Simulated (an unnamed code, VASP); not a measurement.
**BaO: VASP beside the unnamed code**

```
Ba O
1.0
     0.00000    2.93066    2.93066
     2.93066    0.00000    2.93066
     2.93066    2.93066    0.00000
Ba O
1 1
Direct
  0.00000 0.00000 0.00000
  0.25000 0.25000 0.25000
```

The cell comes from a database or a generator and needn't be the stable form of this composition.

Alike in both runs: task single point; functional PBEsol; k mesh 6 × 6 × 6; occupations gaussian, width 0.05 eV; no spin polarisation.

```csv
,VASP,unnamed code
version,VASP 6.6.1,unnamed code
potentials or method,"VASP PAW PBE potentials, release 64 (Ba_sv, O)","scalar-relativistic, plane waves, PAW"
plane-wave cutoff (eV),520,420
valence electrons in the cell,16,16
```

The unnamed code gave:

* gap on the k mesh at the Fermi level (eV): 2.27
* least direct gap on the mesh (eV): 3.56
* pressure (GPa): 0.0

**Question.** Which values does VASP return?

**Answer.** gap on the k mesh at the Fermi level (eV): 2.27; least direct gap on the mesh (eV): 3.58; pressure (GPa): 1.8.

Caveats: the PAW data sets were made with another functional, which shifts forces and pressure a little (VASP); spin-orbit coupling is left out, which moves the levels of the heavy elements. As with any semilocal functional, this PBEsol gap is likely too small. A k mesh can miss the band edges.

Cost of the runs:

- unnamed code: 2.8 s of wall time on 1 thread (processor not recorded), started by `dft run input.yaml --threads 1 --pin off --max-ram 1228MiB --backend cpu --events-out ev --progress --plain --runs-dir out`.

Each run was timed once on a shared host, so it is rough. A time includes anything else that the run computed. The unnamed code was a development build. These times show the scale of the cost.
